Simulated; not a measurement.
AlSeBr7 — 79Br nuclear quadrupole resonance

Cell: a COD entry whose atoms were relaxed with PBE, the cell held.

Space group Pc (No. 7); a = 6.7070, b = 6.6390, c = 14.2800 Å, β = 101.21°.

| site | Wyckoff | site symmetry | x | y | z |
| --- | --- | --- | --- | --- | --- |
| Al | 2a | 1 | 0.6990 | 0.0009 | 0.8368 |
| Se | 2a | 1 | 0.9964 | 0.5963 | 0.9967 |
| Br5 | 2a | 1 | 0.2616 | 0.4014 | 0.9550 |
| Br7 | 2a | 1 | 0.4786 | 0.8523 | 0.7094 |
| Br9 | 2a | 1 | 0.6655 | 0.3473 | 0.8278 |
| Br11 | 2a | 1 | 0.8799 | 0.3858 | 0.1077 |
| Br13 | 2a | 1 | 0.6304 | 0.8801 | 0.9807 |
| Br15 | 2a | 1 | 0.1967 | 0.8248 | 0.1044 |
| Br17 | 2a | 1 | 0.0273 | 0.8929 | 0.8316 |

One atom of each set is listed.

The numbers come from a DFT calculation (r2SCAN, plane waves and PAW, scalar-relativistic, 500 eV cutoff, Γ-centred 4×4×2 k-points, Fermi–Dirac smearing 0.02 eV).

79Br: I = 3/2, Q = 308.7 mb (year-2017 value). Static lattice, zero field.

(1) At which frequencies do the 79Br NQR lines lie?

(2) And for Br-81 (I = 3/2, Q = 257.9 mb) on Br15?

## Answers

(1) For I = 3/2 there is one line, ν = (|C_Q|/2)(1 + η²/3)^½.

```json
{"site": "Br5", "atoms": "2", "V_zz (10²¹ V/m²)": "79.4", "C_Q (MHz)": "593", "η": "0.02", "line frequencies (MHz)": "296.3"}
{"site": "Br7", "atoms": "2", "V_zz (10²¹ V/m²)": "24.9", "C_Q (MHz)": "185", "η": "0.68", "line frequencies (MHz)": "99.7"}
{"site": "Br9", "atoms": "2", "V_zz (10²¹ V/m²)": "27.0", "C_Q (MHz)": "201", "η": "0.16", "line frequencies (MHz)": "101.1"}
{"site": "Br11", "atoms": "2", "V_zz (10²¹ V/m²)": "80.5", "C_Q (MHz)": "601", "η": "0.04", "line frequencies (MHz)": "300.5"}
{"site": "Br13", "atoms": "2", "V_zz (10²¹ V/m²)": "22.9", "C_Q (MHz)": "171", "η": "0.95", "line frequencies (MHz)": "97.6"}
{"site": "Br15", "atoms": "2", "V_zz (10²¹ V/m²)": "89.7", "C_Q (MHz)": "669", "η": "0.01", "line frequencies (MHz)": "334.6"}
{"site": "Br17", "atoms": "2", "V_zz (10²¹ V/m²)": "22.8", "C_Q (MHz)": "170", "η": "0.78", "line frequencies (MHz)": "93.3"}
```

(2) C_Q scales with Q to 559 MHz, with lines at 279.5 MHz.

At Br5, Br11 and Br15 V_zz points along its bond to Se (within 3°) in each case. At Br7 and Br9 V_zz points along its bond to Al (within 7°) in each case.

The largest force is 0.4 eV/Å, so the atoms aren't at the calculated equilibrium and relaxing them would move these values.

The run behind this (18 atoms in its input) took 3.7 min of wall time on one thread of Arm Neoverse V2. Command: `dft run input.yaml --threads 1 --pin off --max-ram 3072MiB --backend cpu --events-out ev --progress --plain --runs-dir out`. The host was shared, so the time is rough. The program was a development build.
